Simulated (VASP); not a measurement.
Set up this calculation in VASP 6.6.1, as the native input.

```yaml
Task: relaxation of the atoms
Functional: PBE
Potentials_or_basis: VASP PAW PBE potentials, release 64 (Si)
Cutoff: 520 eV
k_mesh: 11 × 11 × 1
Occupations: gaussian, width 0.05 eV
Spin: no spin polarisation
Dipole_correction: yes
Atoms_held_fixed_from_0: "[0]"
Further_INCAR_settings: ALGO = Normal; EDIFF = 1e-07; IBRION = 2; EDIFFG = -0.02; NSW = 60
```

The structure of Si lies in POSCAR:

```
Si
1.0
    2.3993200000      0.0000000000      0.0000000000
    0.0000000000      2.4179400000      0.0000000000
    0.0000000000      0.0000000000     23.8000000000
Si
1
Selective dynamics
Direct
    0.5000000000      0.5000000000      0.2941200000  F F F
```

The cell was built by a generator and needn't be a form met in nature.

These files were run (other wordings do the same):

INCAR

```
SYSTEM = Si
  PREC = Accurate
  ENCUT = 520
  EDIFF = 1E-7
  ISMEAR = 0
  SIGMA = 0.05
  LREAL = .False.
  LASPH = .True.
  NELM = 60
  ALGO = Normal
  ISIF = 2
  LWAVE = .False.
  LCHARG = .False.
  LDIPOL = .True.
  IDIPOL = 3
  DIPOL = 0.5 0.5 0.294
  GGA = PE
  IBRION = 2
  NSW = 60
  EDIFFG = -0.02
```

KPOINTS

```
Automatic mesh
0
Gamma
  11 11 1
  0 0 0
```

Potentials or basis: VASP PAW PBE potentials, release 64 (Si).

The run is started by

```sh
$ cat potpaw_PBE.64/Si/POTCAR > POTCAR
$ mpirun -np 1 vasp_std > vasp.out
```

Results of the run:

```yaml
Band_gap_on_the_k_mesh: none (metal or under the smearing width)
```

Caveat: the relaxation stopped at its first step, so nothing moved.

Run time: 30 s on 1 thread of Intel(R) Xeon(R) 6975P-C (Granite Rapids), on a shared host, peak memory 0.22 GiB.
